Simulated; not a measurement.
# YRu2Si2 (I4/mmm): the equilibrium volume

At what volume is YRu2Si2 (I4/mmm) free of pressure? This structure was made by substitution into a known type, so it needn't be the compound's stable form.

Computed with an electronic-structure code (DFT PBE, scalar-relativistic, plane waves, PAW, unless a step's input says otherwise).

2 further runs of the same task are left out: 2 set aside as unsound or not needed.

## Step 1: Starting point

Symmetry: I4/mmm, No. 139, tetragonal system. Conventional cell: a = 4.171 Å, b = 4.171 Å, c = 9.835 Å, α = 90.00°, β = 90.00°, γ = 90.00°. Y (site symmetry 4/mmm) has 8 Ru at 3.22 Å and 10 Si at 3.25 to 3.55 Å as nearest neighbours. Ru (site symmetry -4m2) is surrounded by 4 Si at 2.35 Å. Around Si (site symmetry 4mm) lie 4 Ru at 2.35 Å and 1 Si at 2.73 Å and 4 Y at 3.25 Å.

As a file:

```cif
data_structure
_symmetry_space_group_name_H-M 'P 1'
_symmetry_Int_Tables_number 1
_cell_length_a 5.7340
_cell_length_b 5.7340
_cell_length_c 5.7340
_cell_angle_alpha 137.344
_cell_angle_beta 137.344
_cell_angle_gamma 61.909
_cell_volume 85.55
loop_
_atom_site_label
_atom_site_type_symbol
_atom_site_fract_x
_atom_site_fract_y
_atom_site_fract_z
_atom_site_occupancy
Y1 Y 0.00000 0.00000 0.00000 1
Ru1 Ru 0.75000 0.25000 0.50000 1
Ru2 Ru 0.25000 0.75000 0.50000 1
Si1 Si 0.36098 0.36098 0.00000 1
Si2 Si 0.63902 0.63902 0.00000 1
```

## Step 2: At the starting volume (PBE, 6×6×6 mesh)

input.yaml reads:

```yaml
crystal:
  lattice:
    - [-2.0854922285, 2.0854922285, 4.9173446059]
    - [2.0854922285, -2.0854922285, 4.9173446059]
    - [2.0854922285, 2.0854922285, -4.9173446059]
  atoms:
    - { symbol: "Y", position: [0.0, 0.0, 0.0] }
    - { symbol: Ru, position: [0.75, 0.25, 0.5] }
    - { symbol: Ru, position: [0.25, 0.75, 0.5] }
    - { symbol: Si, position: [0.3609835767, 0.3609835767, 0.0] }
    - { symbol: Si, position: [0.6390164233, 0.6390164233, 0.0] }
basis:
  ecutwfc: 420
kpoints:
  mp_grid: { grid: [6, 6, 6] }
hamiltonian:
  xc: pbe
scf:
  occupations: { method: gaussian, width: 0.1 }
output:
  forces: true
  stress: true
  eigenvalues: true
```

Launch:

```bash
> dft run input.yaml --threads 8 --pin off --max-ram 14336MiB --backend cpu --events-out ev --progress --plain --runs-dir out
```

Standard output, shortened:

```text
Warning: RAYON_NUM_THREADS=8 ignored (pool sized by the plan → 8); use --threads N
[...]
Pseudopotentials: kind: paw
Pseudopotential: Y, paw, valence charge 11, recommended cutoff 420 eV (normal), Y.paw
Pseudopotential: Ru, paw, valence charge 16, recommended cutoff 420 eV (normal), Ru.paw
Pseudopotential: Si, paw, valence charge 4, recommended cutoff 420 eV (normal), Si.paw
Functional definition: PBE
[...]
Crystal: 5 atoms, lattice volume = 85.548 Å³
Basis set: ecut = 420 eV, 1661 PW (Γ), exchange–correlation on 80×80×80 points (8 copies of the dense FFT grid, shifted against one another)
Bands: 31, of which v1, the nominal top of the filled ones, is band 26 counted from 1 (25 counted from 0)
Symmetry: 16 space group operations
Space group: I4/mmm (ITA 139), of the structure as read, at distance tolerance 4.4e-5 Å
k-points: 30 of 216
[...]
SCF iter   1: F=—  HF=-16882.098559 eV  |F-HF|=—  |Δ(HF+E_count)|=         —  Δρ=2.85e-3  dr2=3.47e-3  ethr=1.77e-3  ⟨swp⟩=5.4  Hψ=3621  notcnv=0
[...]
SCF iter   6: F=-16882.098765 eV  HF=-16882.098765 eV  |F-HF|=2.24e-9  |Δ(HF+E_count)|=   2.09e-8  Δρ=5.39e-6  dr2=2.91e-8  ethr=1.96e-10  ⟨swp⟩=6.8  Hψ=3626  notcnv=0
[...]
SCF converged after 6 iterations
Free energy (F): -16882.098765 eV
[...]
E sigma→0 (E₀):  -16882.095993 eV
Entropy (-TS):   -0.005545 eV (-1.109 meV/atom)
Fermi energy:    14.192848 eV
[...]
--- Forces (eV/Å), atoms counted from 1 ---
  atom   1  Y      0.00000000    -0.00000000     0.00000000
  atom   2  Ru    -0.00000000     0.00000000     0.00000000
  atom   3  Ru     0.00000000     0.00000000    -0.00000000
  atom   4  Si     0.00000000    -0.00000000     0.82475108
  atom   5  Si    -0.00000000    -0.00000000    -0.82475108
[...]
--- Stress (GPa, compression-positive) ---
        1.070570       0.000000       0.000000
        0.000000       1.070570      -0.000000
        0.000000       0.000000      -3.199855
  P = ⅓ Tr σ = -0.3529 GPa (-3.529 kbar)
--- Band table (eV; the first three rows and the last of 30) ---
[...]
```

Wall time 0.68 s (8 threads of Arm Neoverse V2, shared host); peak memory 0.51 GiB.

In short: volume 17.110 Å³/atom, pressure -0.35 GPa, no gap.

## Step 3: Full relaxation (PBE, 6×6×6 mesh)

input.yaml, as its differences from that of step 2:

```diff
@@ -23 +23,6 @@
   eigenvalues: true
+relax:
+  adjacent_minimum: "off"
+  f_tol: 0.05
+  max_steps: 50
+  cell: { stress_tol: 0.5 }
```

Launch:

```bash
> dft run input.yaml --threads 8 --pin off --max-ram 14336MiB --backend cpu --events-out ev --progress --plain --runs-dir out
```

Standard output:

```text
Warning: RAYON_NUM_THREADS=8 ignored (pool sized by the plan → 8); use --threads N
Engine: dft, aarch64-unknown-linux-gnu
[... 5 set-up lines as earlier in the session ...]
  parameter kappa = 0.804
  parameter beta = 0.06672455060314922
  exchange = pbe_x(kappa = kappa, mu = beta*pi^2/3)
  correlation = pbe_c(beta = beta)
Crystal: 5 atoms, lattice volume = 85.548 Å³
Basis set: ecut = 420 eV, 1661 PW (Γ), exchange–correlation on 80×80×80 points (8 copies of the dense FFT grid, shifted against one another)
Bands: 31, of which v1, the nominal top of the filled ones, is band 26 counted from 1 (25 counted from 0)
[... 2 set-up lines as earlier in the session ...]
k-points: 30 of 216
Non-local potential: Y, projectors of the file, l = 0: 3, l = 1: 2, l = 2: 2, l = 3: 1
Non-local potential: Ru, projectors of the file, l = 0: 3, l = 1: 2, l = 2: 2, l = 3: 1
Non-local potential: Si, projectors of the file, l = 0: 2, l = 1: 2, l = 2: 2
PAW form: soft (Blöchl's): semilocal exchange-correlation on the pseudo side does not see the compensation charge
PAW one-centre angular grid: Y, 590 points (default); XC on 64 Gauss nodes
PAW one-centre angular grid: Ru, 590 points (default); XC on 64 Gauss nodes
PAW one-centre angular grid: Si, 110 points (default); XC on 64 Gauss nodes
Initial density: superposition of atomic densities (neutral atoms: chi_scale 0, normalization atom), corrected by the library's trained network
Initial wavefunctions: pseudopotential atomic-orbital guess
Functional: x = pbe(κ = 0.804, μ = 0.2195149727645171), c = pbe(β = 0.06672455060314922)
SCF iter   1: F=—  HF=-16882.098560 eV  |F-HF|=—  |Δ(HF+E_count)|=         —  Δρ=2.85e-3  dr2=3.47e-3  ethr=1.77e-3  ⟨swp⟩=5.4  Hψ=3621  notcnv=0
preconditioner: auto → Kerker (q_TF=auto, 2.503 Å⁻¹)  [metal: Δε(μ)=0.045 eV  Ē_g=9.179 eV  σ=0.100 eV  W_gap=0.25  n_scr=30 (ndim 8)  ℏωp=23.1 eV  f_vac=0.000  D(μ)=1.15/eV (n_scr^D=2)]
SCF iter   2: F=—  HF=-16882.098959 eV  |F-HF|=—  |Δ(HF+E_count)|=   3.99e-4  Δρ=1.48e-3  dr2=1.15e-3  ethr=6.81e-6  ⟨swp⟩=2.7  Hψ=1993  notcnv=0
SCF iter   3: F=—  HF=-16882.098776 eV  |F-HF|=—  |Δ(HF+E_count)|=   1.83e-4  Δρ=2.53e-4  dr2=5.32e-5  ethr=2.26e-6  ⟨swp⟩=2.1  Hψ=1534  notcnv=0
SCF iter   4: F=—  HF=-16882.098766 eV  |F-HF|=—  |Δ(HF+E_count)|=   9.94e-6  Δρ=6.85e-5  dr2=5.52e-6  ethr=1.04e-7  ⟨swp⟩=2.3  Hψ=1471  notcnv=0
SCF iter   5: F=—  HF=-16882.098765 eV  |F-HF|=—  |Δ(HF+E_count)|=   7.81e-7  Δρ=2.10e-5  dr2=5.13e-7  ethr=1.08e-8  ⟨swp⟩=2.6  Hψ=1417  notcnv=0
SCF iter   6: F=-16882.098765 eV  HF=-16882.098765 eV  |F-HF|=2.27e-9  |Δ(HF+E_count)|=   2.11e-8  Δρ=5.41e-6  dr2=2.94e-8  ethr=1.96e-10  ⟨swp⟩=6.9  Hψ=3621  notcnv=0
SCF 1 converged in 6 iterations: F = -16882.098765 eV  dr2 = 2.94e-8
relax step   1: F+E_penalty+E_count = -16882.09876524 eV  Δ(F+E_penalty+E_count) = +0.000e0 eV  max|allowed force component| = 8.248e-1 eV/Å  Δτ_max = 0.0000 Å  P = -0.353 GPa  Ω = 85.548 Å³  (6 SCF iters, dr2 threshold 1.00e-7 eV, accepted)
[... 14 lines left out ...]
relax step   2: F+E_penalty+E_count = -16882.17790097 eV  Δ(F+E_penalty+E_count) = -7.914e-2 eV  max|allowed force component| = 1.658e-1 eV/Å  Δτ_max = 0.0679 Å  P = +2.393 GPa  Ω = 82.518 Å³  energy of the carried Pulay correction = +7.544e-4 eV  (6 SCF iters, dr2 threshold 5.00e-7 eV, accepted)
[... 13 lines left out ...]
relax step   3: F+E_penalty+E_count = -16882.18554891 eV  Δ(F+E_penalty+E_count) = -7.648e-3 eV  max|allowed force component| = 8.600e-2 eV/Å  Δτ_max = 0.0075 Å  P = -1.194 GPa  Ω = 84.235 Å³  energy of the carried Pulay correction = +3.235e-4 eV  (6 SCF iters, dr2 threshold 5.00e-7 eV, accepted)
[... 12 lines left out ...]
relax step   4: F+E_penalty+E_count = -16882.18798709 eV  Δ(F+E_penalty+E_count) = -2.438e-3 eV  max|allowed force component| = 2.107e-3 eV/Å  Δτ_max = 0.0014 Å  P = +0.020 GPa  Ω = 83.658 Å³  energy of the carried Pulay correction = +4.674e-4 eV  (6 SCF iters, dr2 threshold 5.00e-7 eV, accepted)
[... 15 lines left out ...]
relax step   5: F+E_penalty+E_count = -16882.18757794 eV  Δ(F+E_penalty+E_count) = +4.091e-4 eV  max|allowed force component| = 2.047e-3 eV/Å  Δτ_max = 0.0000 Å  P = +0.021 GPa  Ω = 83.658 Å³  stress off target by 9.80e-2 GPa  SCF on the basis re-selected at this cell (its energy is not comparable with the rows above)  (7 SCF iters)
basis re-selected at this cell: Δ(F+E_penalty+E_count) = +4.091e-4 eV, ΔP = +0.001 GPa vs the last step (what re-selecting the basis moved, of the pressure what is left beyond the Pulay correction that the steps carried, after the strain that the cell walked since its last selection, with what the two solves' SCF thresholds leave and, on support functions, any second-order correction that the steps lacked; it is no measure of the basis error at this ecutwfc). This SCF's stress stands 9.80e-2 GPa from its target on what of the cell is left free (relax.cell.stress_tol is 5.00e-1 GPa) and its largest allowed force component is 2.05e-3 eV/Å (relax.f_tol is 5.00e-2 eV/Å): within both
SCF converged after 7 iterations
Free energy (F): -16882.187578 eV
Harris-Foulkes:  -16882.187578 eV  (|F-HF|=3.64e-12)
Internal energy: -16882.181961 eV  (E = F + TS)
E sigma→0 (E₀):  -16882.184769 eV
Entropy (-TS):   -0.005617 eV (-1.123 meV/atom)
Fermi energy:    14.516075 eV
--- Per-component energies (eV) ---
  E_band       = -362.709748
  E_kinetic    = 1424.980432
  E_local      = -4630.366551  (includes V_loc(G=0)·N_el)
  E_nonlocal   = 788.254657
  E_hartree    = 1667.531161
  E_xc         = -669.580369
  E_vxc        = -777.364895  (∫ρ·V_xc dr)
  E_paw        = -10773.515060  (= ΣΔE_a)
  E_vpaw       = -503.275397  (= ΣTr[D̂ρ^β])
  E_aug_tail   = -0.000318  (compensation charges beyond the density's cutoff)
  E_ewald      = -4689.485912
  E_smearing   = -0.005617  (= −TS)
  E_closure    = 0.000000  (closes the sum)
  Σ components = -16882.187578   (vs F -16882.187578, Δ=0.00e0)
--- Forces (eV/Å), atoms counted from 1 ---
  atom   1  Y      0.00000000     0.00000000     0.00000000
  atom   2  Ru     0.00000000     0.00000000     0.00000000
  atom   3  Ru     0.00000000     0.00000000     0.00000000
  atom   4  Si    -0.00000000     0.00000000    -0.00204687
  atom   5  Si    -0.00000000     0.00000000     0.00204687
  max |Σ_I F_I| component: 2.17e-17 eV/Å
--- Stress (GPa, compression-positive) ---
        0.080574      -0.000000       0.000000
       -0.000000       0.080574       0.000000
        0.000000      -0.000000      -0.097964
  P = ⅓ Tr σ = 0.0211 GPa (0.211 kbar)
--- Band table (eV; the first three rows and the last of 30) ---
  k-point 0: bands = ["-57.5432", "-57.5059", "-27.8730", "-27.7334", "-27.7334", "-27.5237", "-27.5237", "-27.5147", "-27.4642", "-7.8916", "-7.8916", "-7.8159", "4.2354", "7.2250", "8.9801", "10.6177", "10.6177", "10.7907", "12.5173", "12.8654", "12.8654", "13.7264", "14.0250", "14.1634", "14.1634", "14.2975", "14.5774", "15.9376", "17.5288", "17.7454", "17.7454"]
[... 3 lines left out ...]
--- Relaxed structure (4 steps of the walk, 4 accepted, 1 SCFs on fresh bases) ---
  F+E_penalty+E_count = -16882.18757794 eV   max|allowed force component| = 2.047e-3 eV/Å   (the final SCF, on the basis selected at the relaxed cell)
  cell:  # Å, volume = 83.6579 Å³
    - [-2.0871336868490356, 2.0871336868490356, 4.801161501277141]
    - [2.0871336868490356, -2.0871336868490356, 4.801161501277141]
    - [2.0871336868490356, 2.0871336868490356, -4.801161501277141]
  atoms:
    - { symbol: Y, position: [-2.645823531305025e-20, -2.6458235313048515e-20, 1.887201070262415e-33] }
    - { symbol: Ru, position: [0.7500000000000001, 0.24999999999999992, 0.5000000000000001] }
    - { symbol: Ru, position: [0.24999999999999992, 0.7500000000000001, 0.5000000000000001] }
    - { symbol: Si, position: [0.36850790993595156, 0.36850790993595156, -2.8947047536798577e-34] }
    - { symbol: Si, position: [0.6314920900640483, 0.6314920900640483, -1.2555972091144478e-34] }
```

Run time: 3.5 s. Hardware: 8 threads of Arm Neoverse V2, shared host; peak memory 0.55 GiB.

How the relaxation went:

```
step  energy from step 1 (meV/atom)  largest force component (eV/Å)  pressure (GPa)  volume (Å³/atom)
   1                            0.0                           0.825           -0.35            17.110
   2                          -15.8                           0.166            2.39            16.504
   3                          -17.4                           0.086           -1.19            16.847
   4                          -17.8                           0.002            0.02            16.732
   5                          -17.8                           0.002            0.02            16.732
```

Step 1 is the start. Step 5 repeats the geometry before it on a plane-wave basis chosen anew for the final cell, which shifts the energy by +0.1 meV/atom.

This gives: volume 16.732 Å³/atom, pressure 0.02 GPa, metallic.

## Step 4: Full relaxation

input.yaml reads:

```yaml
crystal:
  lattice:
    - [-2.0871336868, 2.0871336868, 4.8011615013]
    - [2.0871336868, -2.0871336868, 4.8011615013]
    - [2.0871336868, 2.0871336868, -4.8011615013]
  atoms:
    - { symbol: "Y", position: [0.0, 0.0, 0.0] }
    - { symbol: Ru, position: [0.75, 0.25, 0.5] }
    - { symbol: Ru, position: [0.25, 0.75, 0.5] }
    - { symbol: Si, position: [0.3685079099, 0.3685079099, 0.0] }
    - { symbol: Si, position: [0.6314920901, 0.6314920901, 0.0] }
basis:
  ecutwfc: 420
kpoints:
  mp_grid: { grid: [10, 10, 10] }
hamiltonian:
  xc: pbe
scf:
  occupations: { method: gaussian, width: 0.05 }
output:
  forces: true
  stress: true
  eigenvalues: true
relax:
  adjacent_minimum: "off"
  f_tol: 0.01
  max_steps: 50
  cell: { stress_tol: 0.1 }
```

Launch:

```bash
> dft run input.yaml --threads 8 --pin off --max-ram 14336MiB --backend cpu --events-out ev --progress --plain --runs-dir out
```

Standard output, shortened:

```text
Warning: RAYON_NUM_THREADS=8 ignored (pool sized by the plan → 8); use --threads N
[...]
[... 5 set-up lines as earlier in the session ...]
[...]
Crystal: 5 atoms, lattice volume = 83.658 Å³
Basis set: ecut = 420 eV, 1637 PW (Γ), exchange–correlation on 80×80×80 points (8 copies of the dense FFT grid, shifted against one another)
Bands: 31, of which v1, the nominal top of the filled ones, is band 26 counted from 1 (25 counted from 0)
[... 2 set-up lines as earlier in the session ...]
k-points: 102 of 1000
[...]
        0.000000      -0.000000      -0.019387
  P = ⅓ Tr σ = -0.0293 GPa (-0.293 kbar)
--- Band table (eV; the first three rows and the last of 102) ---
[...]
--- Relaxed structure (3 steps of the walk, 3 accepted, 1 SCFs on fresh bases) ---
  F+E_penalty+E_count = -16882.16709415 eV   max|allowed force component| = 7.241e-3 eV/Å   (the final SCF, on the basis selected at the relaxed cell)
  cell:  # Å, volume = 83.7672 Å³
    - [-2.0895784887973288, 2.0895784887973288, 4.796194878472499]
    - [2.0895784887973288, -2.0895784887973288, 4.796194878472499]
    - [2.0895784887973288, 2.0895784887973288, -4.796194878472499]
  atoms:
    - { symbol: Y, position: [-1.1291040430445305e-20, -1.1291040430445208e-20, -1.2655551691667097e-34] }
    - { symbol: Ru, position: [0.7500000000000001, 0.24999999999999994, 0.5000000000000001] }
    - { symbol: Ru, position: [0.24999999999999994, 0.7500000000000001, 0.5000000000000001] }
    - { symbol: Si, position: [0.36814510403830863, 0.36814510403830863, -3.4635490347869434e-34] }
    - { symbol: Si, position: [0.6318548959616913, 0.6318548959616913, -6.662099706152167e-34] }
```

Run time: 6.7 s. Hardware: 8 threads of Arm Neoverse V2, shared host; peak memory 0.65 GiB.

How the relaxation went:

```csv
step,energy from step 1 (meV/atom),largest force component (eV/Å),pressure (GPa),volume (Å³/atom)
1,0.0,0.041,0.13,16.732
2,0.0,0.009,-0.10,16.760
3,-0.1,0.007,-0.03,16.753
4,-0.1,0.007,-0.03,16.753
```

Step 1 is the start. Step 4 repeats the geometry before it on a plane-wave basis chosen anew for the final cell, which leaves the energy as it was. The run keeps the 16 symmetry operations that it found, so it can't reach a distortion that breaks them.

In short: volume 16.753 Å³/atom, pressure -0.03 GPa, metallic.

## Step 5: The way to zero pressure

```csv
step,level,mesh,relaxed,volume (Å³/atom),pressure (GPa)
2,PBE,6×6×6,nothing,17.110,-0.35
3,PBE,6×6×6,all,16.732,0.02
4,PBE,10×10×10,all,16.753,-0.03
```

The cell before and after:

| cell as typed | before | after | change |
| --- | --- | --- | --- |
| a (Å) | 5.734 | 5.633 | -1.8 % |
| b (Å) | 5.734 | 5.633 | -1.8 % |
| c (Å) | 5.734 | 5.633 | -1.8 % |
| α (°) | 137.34 | 136.46 | -0.89° |
| β (°) | 137.34 | 136.46 | -0.89° |
| γ (°) | 61.91 | 63.28 | +1.37° |
| volume (Å³/atom) | 17.110 | 16.753 | -2.1 % |
| shortest distance (Å) | 2.354 | 2.377 | +1.0 % |
| space group | I4/mmm | I4/mmm | same |

## Step 6: Summary of results

| quantity | value |
| --- | --- |
| volume | 16.753 Å³/atom |
| pressure | -0.03 GPa |
| conventional cell | a = 4.179 Å, b = 4.179 Å, c = 9.592 Å, α = 90.00°, β = 90.00°, γ = 90.00° |
| gap on the mesh | none (metal) |

**Reading.** Over the 3 runs shown the cell moved from 17.11 to 16.75 Å³/atom, a change of -2.1 %, where the pressure is zero within 0.03 GPa.
